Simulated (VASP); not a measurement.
Write the native input for VASP 6.6.1 that does the following.

| Property | Result |
| --- | --- |
| Task | relaxation of the atoms |
| Functional | PBEsol |
| Potentials or basis | VASP PAW PBE potentials, release 64 (H) |
| Cutoff | 520 eV |
| k mesh | 1 × 1 × 1 |
| Occupations | gaussian, width 0.02 eV |
| Spin | no spin polarisation |
| Further INCAR settings | ALGO = Fast; EDIFF = 1e-07; ISYM = 0; IBRION = 2; EDIFFG = -0.005; NSW = 90 |

The structure of H2 lies in POSCAR:

```
H
1.0
   10.0000000000      0.0000000000      0.0000000000
    0.0000000000     10.5000000000      0.0000000000
    0.0000000000      0.0000000000     11.0000000000
H
2
Direct
    0.5000000000      0.5000000000      0.4663636400
    0.5000000000      0.5000000000      0.5336363600
```

The input as run:

INCAR

```
  ALGO = Fast
  EDIFF = 1E-7
  EDIFFG = -0.005
  ENCUT = 520
  GGA = PS
  IBRION = 2
  ISIF = 2
  ISMEAR = 0
  ISYM = 0
  LASPH = T
  LCHARG = F
  LREAL = F
  LWAVE = F
  NELM = 60
  NSW = 90
  PREC = Accurate
  SIGMA = 0.02
```

KPOINTS

```
k-points
0
Gamma
  1 1 1
```

Potentials or basis: VASP PAW PBE potentials, release 64 (H).

Run with:

```console
$ cat potpaw_PBE.64/H/POTCAR > POTCAR
$ mpirun -np 1 vasp_std > vasp.out
```

It gave:

```
Energy gained by relaxing       : 2.9 meV/atom
Ionic steps                     : 3
Gap between the frontier levels : 9.98 eV
```

Wall time 90 s on 1 thread of Intel(R) Xeon(R) 6975P-C (Granite Rapids), on a shared host, peak memory 0.97 GiB.
